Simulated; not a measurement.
Single points with r2SCAN, PAW, spin-restricted, at the geometries given.

**Question.** Rank them by the largest positive Bader charge, smallest first.
A.
Sr2H6Os (500 eV, 6×6×6 mesh on the cell that ran, as a rule the primitive one, fermi-dirac 0.0533 eV)
```cif
data_structure
_symmetry_space_group_name_H-M 'Fm-3m'
_symmetry_Int_Tables_number 225
_cell_length_a 7.5579
_cell_length_b 7.5579
_cell_length_c 7.5579
_cell_angle_alpha 90.000
_cell_angle_beta 90.000
_cell_angle_gamma 90.000
_cell_volume 431.72
loop_
_atom_site_label
_atom_site_type_symbol
_atom_site_symmetry_multiplicity
_atom_site_Wyckoff_symbol
_atom_site_fract_x
_atom_site_fract_y
_atom_site_fract_z
_atom_site_occupancy
Os1 Os 4 a 0.00000 0.00000 0.00000 1
Sr1 Sr 8 c 0.25000 0.75000 0.75000 1
H1 H 24 e 0.22300 0.00000 0.00000 1
```
B.
Na2SnCl6 (500 eV, 5×5×5 mesh on the cell that ran, as a rule the primitive one, cold 0.0251 eV)
```
Sn Na Cl
1.0
     0.00000    4.80095    4.80095
     4.80095    0.00000    4.80095
     4.80095    4.80095    0.00000
Sn Na Cl
1 2 6
Direct
  0.00000 0.00000 0.00000
  0.25000 0.25000 0.25000
  0.75000 0.75000 0.75000
  0.75500 0.24500 0.24500
  0.24500 0.75500 0.24500
  0.24500 0.75500 0.75500
  0.75500 0.24500 0.75500
  0.24500 0.24500 0.75500
  0.75500 0.75500 0.24500
```
C.
CsSnBr3 (500 eV, 5×5×5 mesh on the cell that ran, as a rule the primitive one, methfessel-paxton 0.1292 eV)
```cif
data_structure
_symmetry_space_group_name_H-M 'Pm-3m'
_symmetry_Int_Tables_number 221
_cell_length_a 5.7613
_cell_length_b 5.7613
_cell_length_c 5.7613
_cell_angle_alpha 90.000
_cell_angle_beta 90.000
_cell_angle_gamma 90.000
_cell_volume 191.23
loop_
_atom_site_label
_atom_site_type_symbol
_atom_site_symmetry_multiplicity
_atom_site_Wyckoff_symbol
_atom_site_fract_x
_atom_site_fract_y
_atom_site_fract_z
_atom_site_occupancy
Cs1 Cs 1 a 0.00000 0.00000 0.00000 1
Br1 Br 3 c 0.00000 0.50000 0.50000 1
Sn1 Sn 1 b 0.50000 0.50000 0.50000 1
```

**Answer.** C (+1.17 e), A (+1.50 e), B (+2.21 e).

Origins: Na2SnCl6, a known structure type with other elements, at an estimated volume; Sr2H6Os, a known structure type with other elements, at an estimated volume; CsSnBr3, a known structure type with other elements, at an estimated volume. Caveats for one or more cells: no spin-orbit coupling, which can shift this gap by tenths of an eV; the mesh misses a band edge that the path finds.

Run times: 3 timed runs behind this (inputs of 5 to 9 atoms) took 53 to 92 s of wall time each, on one thread (processor not recorded). The program was a development build.
